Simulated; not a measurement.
input.yaml

```yaml
crystal:
  lattice:
    - [-2.4185932053, 2.4185932053, 1.3205518901]
    - [2.4185932053, -2.4185932053, 1.3205518901]
    - [2.4185932053, 2.4185932053, -1.3205518901]
  atoms:
    - { symbol: Pd, position: [0.0, 0.0, 0.0] }
    - { symbol: Pd, position: [0.75, 0.25, 0.5] }
hamiltonian:
  xc: revpbe
  pseudopotentials:
    kind: paw
    paw:
      Pd: "pseudopotentials/Pd.paw"
basis:
  ecutwfc: 420
  fft_grid_basis: typed
kpoints:
  mp_grid: { grid: [13, 13, 9], shift: [0, 0, 0] }
magnetization:
  spin_polarized: false
scf:
  occupations: { method: fermi_dirac, width: 0.1 }
relax:
  max_steps: 60
  f_tol: 0.01
  cell: {}
output:
  write_density: true
  write_potential: true
  elf: true
  volumetric_format: npy
```

Terminal output

```
Warning: crystal.symmetry: narrowed to the stabiliser of the k-point mesh — unitary ops 16 → 4; excluded 12 operations that carry a point of the 13×13×9 mesh (shift [0, 0, 0]) off the mesh (the run samples exactly the mesh kpoints.mp_grid names, as under crystal.symmetry.detect: false, and its converged state has the mesh's symmetry, not the crystal's; ε∞, the Born charges and the force constants of a linear response (`dielectric:` by the response, `phonons.method: dfpt`) are averaged over those of the crystal's operations that the state keeps within a tolerance, where `mesh_tensors`, `unaveraged_element` or `gamma_mean_max_change_ev_ang2` stands beside them; a row that `dielectric.field_direction` solves alone is averaged likewise, with nothing beside; a Γ-centred mesh of equal divisions is mapped onto itself by every operation and keeps the whole group, as does a half-shifted one under kpoints.further_shifts: images)
Engine: dft, aarch64-unknown-linux-gnu
Pseudopotentials: kind: paw
Pseudopotential: Pd, paw, valence charge 18, recommended cutoff 420 eV (normal) 
Functional definition: revPBE
  parameter kappa = 1.245
  parameter beta = 0.06672455060314922
  exchange = pbe_x(kappa = kappa, mu = beta*pi^2/3)
  correlation = pbe_c(beta = beta)
Crystal: 2 atoms, lattice volume = 30.899 Å³
Basis set: ecut = 420 eV, 601 PW (Γ), exchange–correlation on 50×50×50 points (8 copies of the dense FFT grid, shifted against one another)
Bands: 22, of which v1, the nominal top of the filled ones, is band 18 counted from 1 (17 counted from 0)
Symmetry: 4 space group operations
k-points: 413 of 1521
Non-local potential: Pd, projectors of the file, l = 0: 2, l = 1: 2, l = 2: 2, l = 3: 1
PAW form: soft (Blöchl's): semilocal exchange-correlation on the pseudo side does not see the compensation charge
PAW frozen core: Pd, regenerated for the run's functional, and the local potential with it (the file was generated under x = pbe(κ = 0.804, μ = 0.2195149727645171), c = pbe(β = 0.06672455060314922))
PAW one-centre angular grid: Pd, 590 points (default); XC on 64 Gauss nodes
Initial density: superposition of atomic densities (neutral atoms: chi_scale 0, normalization atom), corrected by the library's trained network
Initial wavefunctions: pseudopotential atomic-orbital guess
Functional: x = revpbe(κ = 1.245, μ = 0.2195149727645171), c = pbe(β = 0.06672455060314922)
SCF iter   1: F=—  HF=-13955.881533 eV  |F-HF|=—  |Δ(HF+E_count)|=         —  Δρ=8.21e-3  dr2=1.17e-2  ethr=1.77e-3  ⟨swp⟩=5.0  Hψ=41257  notcnv=0
SCF iter   2: F=—  HF=-13955.879729 eV  |F-HF|=—  |Δ(HF+E_count)|=   1.80e-3  Δρ=4.06e-3  dr2=2.55e-3  ethr=3.26e-5  ⟨swp⟩=1.1  Hψ=12550  notcnv=0
SCF iter   3: F=—  HF=-13955.879395 eV  |F-HF|=—  |Δ(HF+E_count)|=   3.34e-4  Δρ=6.87e-4  dr2=1.10e-4  ethr=7.08e-6  ⟨swp⟩=2.5  Hψ=12555  notcnv=0
SCF iter   4: F=—  HF=-13955.879391 eV  |F-HF|=—  |Δ(HF+E_count)|=   4.23e-6  Δρ=1.74e-4  dr2=5.27e-6  ethr=3.07e-7  ⟨swp⟩=2.4  Hψ=12696  notcnv=0
SCF iter   5: F=—  HF=-13955.879392 eV  |F-HF|=—  |Δ(HF+E_count)|=   7.14e-7  Δρ=3.01e-5  dr2=1.88e-7  ethr=1.46e-8  ⟨swp⟩=2.1  Hψ=12810  notcnv=0
SCF iter   6: F=-13955.879392 eV  HF=-13955.879392 eV  |F-HF|=4.59e-9  |Δ(HF+E_count)|=   1.34e-7  Δρ=5.47e-6  dr2=5.30e-9  ethr=2.78e-10  ⟨swp⟩=7.0  Hψ=50522  notcnv=0
SCF 1 converged in 6 iterations: F = -13955.879392 eV  dr2 = 5.30e-9
relax step   1: F+E_penalty+E_count = -13955.87939198 eV  Δ(F+E_penalty+E_count) = +0.000e0 eV  max|allowed force component| = 1.328e-4 eV/Å  Δτ_max = 0.0000 Å  P = +19.090 GPa  Ω = 30.899 Å³  (6 SCF iters, dr2 threshold 1.00e-7 eV, accepted)
...
SCF iter   7: F=-13956.467476 eV  HF=-13956.467476 eV  |F-HF|=3.64e-12  |Δ(HF+E_count)|=    0.00e0  Δρ=1.53e-9  dr2=4.79e-16  ethr=1.00e-12  ⟨swp⟩=2.0  Hψ=25734  notcnv=0
SCF 24 converged in 7 iterations: F = -13956.467476 eV  dr2 = 4.79e-16
relax step  24: F+E_penalty+E_count = -13956.46747605 eV  Δ(F+E_penalty+E_count) = +1.467e-6 eV  max|allowed force component| = 1.984e-4 eV/Å  Δτ_max = 0.0000 Å  P = +0.002 GPa  Ω = 32.885 Å³  stress off target by 4.22e-3 GPa  SCF on the basis re-selected at this cell (its energy is not comparable with the rows above)  (7 SCF iters)
basis re-selected at this cell: Δ(F+E_penalty+E_count) = +1.467e-6 eV, ΔP = +0.000 GPa vs the last step (what re-selecting the basis moved, of the pressure what is left beyond the Pulay correction that the steps carried, after the strain that the cell walked since its last selection, with what the two solves' SCF thresholds leave and, on support functions, any second-order correction that the steps lacked; it is no measure of the basis error at this ecutwfc). This SCF's stress stands 4.22e-3 GPa from its target on what of the cell is left free (relax.cell.stress_tol is 5.00e-2 GPa) and its largest allowed force component is 1.98e-4 eV/Å (relax.f_tol is 1.00e-2 eV/Å): within both
SCF converged after 7 iterations
Free energy (F): -13956.467476 eV
Harris-Foulkes:  -13956.467476 eV  (|F-HF|=3.64e-12)
Internal energy: -13956.357535 eV  (E = F + TS)
E sigma→0 (E₀):  -13956.412506 eV
Entropy (-TS):   -0.109941 eV (-54.971 meV/atom)
Fermi energy:    17.261131 eV
--- Per-component energies (eV) ---
  E_band       = -356.778136
  E_kinetic    = 1026.192815
  E_local      = -3884.584348  (includes V_loc(G=0)·N_el)
  E_nonlocal   = 433.655972
  E_hartree    = 1574.113741
  E_xc         = -336.566098
  E_vxc        = -421.629195  (∫ρ·V_xc dr)
  E_paw        = -7511.677697  (= ΣΔE_a)
  E_vpaw       = -658.641305  (= ΣTr[D̂ρ^β])
  E_aug_tail   = 0.000442  (compensation charges beyond the density's cutoff)
  E_ewald      = -5257.336039
  E_core_change = -0.156323  (= ΣΔE_core)
  E_smearing   = -0.109941  (= −TS)
  E_closure    = 0.000000  (closes the sum)
  Σ components = -13956.467476   (vs F -13956.467476, Δ=0.00e0)
--- Forces (eV/Å), atoms counted from 1 ---
  atom   1  Pd    -0.00019838     0.00019838    -0.00000000
  atom   2  Pd     0.00019838    -0.00019838     0.00000000
  max |Σ_I F_I| component: 0.00e0 eV/Å
--- Stress (GPa, compression-positive) ---
        0.003619      -0.000604      -0.000176
       -0.000604       0.003619      -0.000176
       -0.000176      -0.000176      -0.000818
  P = ⅓ Tr σ = 0.0021 GPa (0.021 kbar)
--- Band table (eV; the first three rows and the last of 413) ---
  k-point 0: bands = ["-66.6786", "-66.6325", "-32.5567", "-32.3196", "-32.2656", "-32.2335", "-32.2238", "-32.2224", "10.8604", "12.4918", "13.1280", "13.6547", "14.7834", "15.2012", "15.8898", "16.3883", "16.7826", "17.0175", "17.5433", "19.2326", "24.7643", "31.3153"]
  k-point 1: bands = ["-66.6750", "-66.6316", "-32.5443", "-32.3433", "-32.2624", "-32.2522", "-32.2323", "-32.2313", "11.1581", "12.7593", "13.1703", "13.7314", "14.6783", "15.3386", "15.8391", "16.1979", "16.6815", "16.8577", "16.9608", "20.3852", "24.7714", "29.6103"]
  k-point 2: bands = ["-66.6653", "-66.6299", "-32.5094", "-32.4021", "-32.3281", "-32.2543", "-32.2540", "-32.2296", "11.9573", "13.2178", "13.4874", "13.8718", "14.4677", "15.4754", "15.6648", "15.8258", "16.0122", "16.8846", "16.9475", "22.3037", "24.8633", "26.6244"]
  k-point 412: bands = ["-66.6375", "-66.6363", "-32.5632", "-32.5595", "-32.3011", "-32.2949", "-32.2380", "-32.2257", "12.6260", "12.6723", "13.7516", "14.0328", "15.6398", "15.6754", "16.3085", "16.6236", "16.9728", "17.3324", "18.0435", "18.7375", "23.9620", "24.3334"]
--- Relaxed structure (21 steps of the walk, 20 accepted, 3 SCFs on fresh bases) ---
  F+E_penalty+E_count = -13956.46747605 eV   max|allowed force component| = 1.984e-4 eV/Å   (the final SCF, on the basis selected at the relaxed cell)
  cell:  # Å, volume = 32.8846 Å³
    - [-2.921770302685718, 3.328328109969231, 1.326058471183204]
    - [3.328328109969231, -2.921770302685718, 1.326058471183204]
    - [1.8947354896161783, 1.8947354896161783, -0.5814471025355761]
  atoms:
    - { symbol: Pd, position: [0.008139845971280917, -0.008139845971280917, 0.0] }
    - { symbol: Pd, position: [0.7418601540287191, 0.2581398459712809, 0.5000000000000002] }
```

Run time: the revPBE relaxation behind this (2 atoms in its input) took 2.8 min of wall time on 2 threads (processor not recorded). The program was a development build.
